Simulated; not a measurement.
Theory: DFT PBE, scalar-relativistic, plane waves, PAW. Cutoff 420 eV, Γ-centred meshes of about 0.25 Å⁻¹ or finer for metals and 0.3 Å⁻¹ for insulators (2π included), Gaussian smearing. No spin polarisation.

Relaxed structures of Mg4Ge3N, with energies over the first row. Coordination counts Ge or N atoms around Mg (for each partner element, those within 1.25 times its shortest distance or 1.15 times the sum of covalent radii, where it is the nearest in units of that sum or under 1.3; a plus sign parts groups by distance over the sum of covalent radii; a slash parts the counts of unlike sites).

| # | form | sites | V (Å³/atom) | coordination | ΔE (meV/atom) |
| --- | --- | --- | --- | --- | --- |
| 1 | P-3m1 | Mg 2d, 2d; Ge 1b, 2c; N 1a | 17.8 | Mg 3+3/6 | 0 |
| 2 | P-6m2 | Mg 2g, 2g; Ge 1f, 2h; N 1e | 17.3 | Mg 6 | 42 |
| 3 | P6_3/mmc | Mg 4e, 4f; Ge 4f, 2a; N 2c | 17.3 | Mg 6 | 45 |

A further structure, relaxed alike:

```
CELL_PARAMETERS angstrom
3.19870 0.00000 0.00000
-1.59935 2.77016 0.00000
0.00000 0.00000 15.78562
ATOMIC_POSITIONS crystal
Mg 0.66667 0.33333 0.93417
Mg 0.33333 0.66667 0.06584
Mg 0.66667 0.33333 0.64145
Mg 0.33333 0.66667 0.35855
Ge 0.00000 0.00000 0.50000
Ge 0.66667 0.33333 0.22083
Ge 0.33333 0.66667 0.77917
N 0.00000 0.00000 0.00000
```

Problem. Where does it fall in the ranking, and at what energy?

Solution. It is the lowest, 52 meV/atom below row 1, with space group P-3m1 (No. 164) and 17.5 Å³/atom. Counting Ge or N atoms around Mg, this cell and row 1 both have Mg 3+3/6. Around Mg on its first site lie 3 N at 2.12 Å, 3 Mg at 2.78 Å and 3 Ge at 3.07 Å; Mg on its second site has 6 Ge at 2.85–2.90 Å and 6 Mg at 3.20 Å; Ge on a site of symmetry -3m is surrounded by 6 Mg at 2.90 Å and 6 Ge at 3.20 Å; around N lie 6 Mg at 2.12 Å; 1 more site not described.

The k mesh leaves some 4 meV/atom of noise in the energy of each metallic cell. With atoms moved at random, the further cell ended within 5 meV/atom of its own energy, in a cell of lower symmetry. With atoms moved at random, row 1 went lower on a coarse mesh, which no converged run confirmed. Other cells relaxed within their symmetry can be saddle points. Some types were kept out of the candidates beforehand, so the set may lack a known form.

Wall times, where recorded: PBE cell relaxation (4 runs, 8 to 16 atoms), 55 s to 2.2 min each on one thread; PBE phonon run, 13 min on 3 threads. They ran on Intel Xeon Platinum 8488C (Sapphire Rapids). Launch command of the longest: `dft run input.yaml --threads 3 --pin off --max-ram 7680MiB --backend cpu --events-out ev --progress --plain --runs-dir out`. Each time covers all that its run computed. The hosts were shared, and the program was a development build.
